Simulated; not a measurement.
The elements of this relaxed trial crystal are hidden behind letters.

```
lattice vectors (Å)
   3.5677    2.0598    3.4450
  -3.5677    2.0598    3.4450
   0.0000   -4.1197    3.4450
fractional positions
X 0.5000 0.5000 0.5000
Z 0.5000 0.0000 0.5000
Z 0.5000 0.5000 0.0000
Z 0.0000 0.5000 0.5000
Z 0.1780 0.1780 0.1780
Z 0.8220 0.8220 0.8220
```

These are results of DFT PBE, scalar-relativistic, plane waves, PAW, not measurements. Plane waves to 420 eV, a 6×6×6 mesh through Γ for the 6-atom cell and 0.10 eV Gaussian smearing; no spin polarisation.

```
Space group                              : R-3m (No. 166)
Conventional cell                        : a = 7.135 Å, c = 10.335 Å
Volume per atom                          : 25.32 Å³
Density                                  : 5.11 g/cm³
Energy over the elements                 : +0.12 eV/atom
Gap on the 6×6×6 mesh of the 6-atom cell : 0 eV (a metal)
```

Energies are uncorrected and count from the elements' standard states at the same level.

Question: X is a p-block element of period 4 and Z is a p-block element of period 4. Which elements are they?

Answer: X = Ge, Z = Se, so the formula is GeSe5. Density times volume gives a mean mass of 5.11 × 25.32/1.6605 = 77.9 u per atom, and this set has 77.9 u. Among the elements that the hints allow, noble gases aside, only these give it. Ge has 6 Se at 2.69 Å and 2 Se at 3.33 Å; Se on a site of symmetry 2/m has 2 Se at 2.61 Å and 2 Ge at 2.69 Å; around Se on a site of symmetry 3m lie 3 Se at 2.61 Å.

A structure relaxed within its symmetry needn't be a true minimum.

Of two of the runs behind this (PBE cell relaxation; inputs of 6 atoms), the shorter took 67 s of wall time and the longer 2.1 min, on one thread of Arm Neoverse V2. Launch command: `dft run input.yaml --threads 1 --pin off --max-ram 2560MiB --backend cpu --events-out ev --progress --plain --runs-dir out`. The hosts were shared with other jobs. The program was a development build.
